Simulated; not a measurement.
Method: DFT PBE, scalar-relativistic, plane waves, PAW. All cells share a 420 eV cutoff and Γ-centred k meshes spaced at most about 0.3 Å⁻¹ (about 0.25 or finer for metals, 2π included). No spin polarisation.

These are static total energies at zero pressure.

Question: Order these relaxed structures of Si₃S₂ by energy, lowest first, with the energy over the lowest of them.
A.

```cif
data_structure
_symmetry_space_group_name_H-M 'P-3m1'
_symmetry_Int_Tables_number 164
_cell_length_a 3.4543
_cell_length_b 3.4543
_cell_length_c 10.1312
_cell_angle_alpha 90.000
_cell_angle_beta 90.000
_cell_angle_gamma 120.000
_cell_volume 104.69
loop_
_atom_site_label
_atom_site_type_symbol
_atom_site_symmetry_multiplicity
_atom_site_Wyckoff_symbol
_atom_site_fract_x
_atom_site_fract_y
_atom_site_fract_z
_atom_site_occupancy
Si1 Si 2 d 0.66667 0.33333 0.44671 1
Si2 Si 1 a 0.00000 0.00000 0.00000 1
S1 S 2 d 0.66667 0.33333 0.87267 1
```

B.

```cif
data_structure
_symmetry_space_group_name_H-M 'P-1'
_symmetry_Int_Tables_number 2
_cell_length_a 3.9486
_cell_length_b 5.1769
_cell_length_c 5.1861
_cell_angle_alpha 75.496
_cell_angle_beta 73.245
_cell_angle_gamma 74.420
_cell_volume 96.05
loop_
_atom_site_label
_atom_site_type_symbol
_atom_site_symmetry_multiplicity
_atom_site_Wyckoff_symbol
_atom_site_fract_x
_atom_site_fract_y
_atom_site_fract_z
_atom_site_occupancy
Si1 Si 1 a 0.00000 0.00000 0.00000 1
Si2 Si 2 i 0.49589 0.75990 0.24245 1
S1 S 2 i 0.56715 0.30036 0.29885 1
```

Answer: B (0 meV/atom), A (119 meV/atom). Forms: B P-1; A P-3m1. Counting S atoms around Si (those within 1.25 times the shortest such distance or 1.15 times the sum of covalent radii; a plus sign parts nearer from farther groups; the shortest distance is added where it is long for a bond; a slash parts the counts of unlike sites): B has Si 2; A has Si 3+1 from 3.8 Å/6. B holds Si–Si chains (shortest 2.49 Å); A holds Si–Si nets (shortest 2.27 Å). Origin: A, invented; B, invented, then shaken at random and relaxed again.

Weakly bound directions are ill-defined at this level, which has no dispersion term (P-3m1), and this can change margins and order among such cells. Cells relaxed within their symmetry can be saddle points. Some candidate types were left out of the draw beforehand, so a known form may be missing.
